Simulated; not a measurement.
# YAs in the zincblende structure, explained

The computed numbers are results of PBEsol, scalar-relativistic (no spin polarisation) in a plane-wave PAW code at 420 eV, 8×8×8 k-mesh, Gaussian smearing of 0.05 eV. The datasets are the program's generated set soft_2.

This is a trial structure; measured cells of the compound in the Crystallography Open Database are in space group Fm-3m (rock salt).

The relaxed structure (symmetry read at 0.01 Å). Symmetry: F-43m, No. 216, cubic system. Conventional cell: a = 6.391 Å, b = 6.391 Å, c = 6.391 Å, α = 90.00°, β = 90.00°, γ = 90.00°. Around Y (site symmetry -43m) lie 4 As at 2.77 Å. As (site symmetry -43m) is surrounded by 4 Y at 2.77 Å. (Shells end 15 % past the nearest neighbour.)

Results at this level of theory:

| Item | Value |
| --- | --- |
| Volume | 32.64 Å³/atom |
| Band gap | 1.48 eV |
| Smallest direct gap | 1.48 eV |
| Formation energy from the elements (0 K, uncorrected) | -0.96 eV/atom |
| Bulk modulus (Birch–Murnaghan) | 53 GPa |
| Pressure derivative B0′ | 3.8 |
| Shear modulus (Hill) | 5.2 GPa |
| Young's modulus | 15.2 GPa |
| Poisson's ratio | 0.45 |
| Elastically stable | yes |

Formal charges Y³⁺, As³⁻ balance and leave closed shells on every ion, so a band insulator is expected, and the gap is 1.48 eV.

What kind of gap is it?

It is direct, 1.48 eV. Within 0.6 eV of the edges the projected states are 72 % As 4p at the top of the valence band and 91 % Y 4d at the bottom of the conduction band. The valence edge mixes anion p with metal states, so the bond is partly covalent and the gap isn't a plain transfer from As to Y.

How stiff is it, in energy terms?

B0·V0 = 52.7 GPa × 32.63 Å³ = 10.73 eV/atom sets the scale: near the minimum ΔE ≈ ½ B0 V0 x², with x = V/V0 − 1, and a pressure of 0.5 GPa squeezes the volume by about 1 %. At the ends of the curve: x = −4.0 % predicts 8.6 meV/atom and the run gives 9.1; x = +4.0 % predicts 8.6 meV/atom and the run gives 8.1. The lopsidedness is anharmonic: atoms resist being pushed together more than being pulled apart.

Which Debye temperature follows from the elastic moduli?

K = 53 GPa and G = 5.2 GPa (Hill). With a density of 4.168 g/cm³ (mean mass 81.9 u, 32.64 Å³/atom), K = 52.7 and G = 5.23 GPa from the unrounded constants, v_l = √((K + 4G/3)/ρ) = 3780 m/s and v_t = √(G/ρ) = 1120 m/s. The mean [(1/v_l³ + 2/v_t³)/3]^(−1/3) is 1280 m/s, and θ_D = (ħ/k_B)(6π²/V)^(1/3) v_m ≈ 119 K, with V the volume an atom.

Kohn–Sham gaps of semilocal functionals lie under measured ones, often by a third or more.

Wall times with 2 atoms in the input, where recorded: PBEsol single point (5 runs), 1.4 to 8 s each; PBEsol elastic-constant run, 36 s. They ran on 4 threads (processor not recorded). Each time covers all that its run computed. The program was a development build.
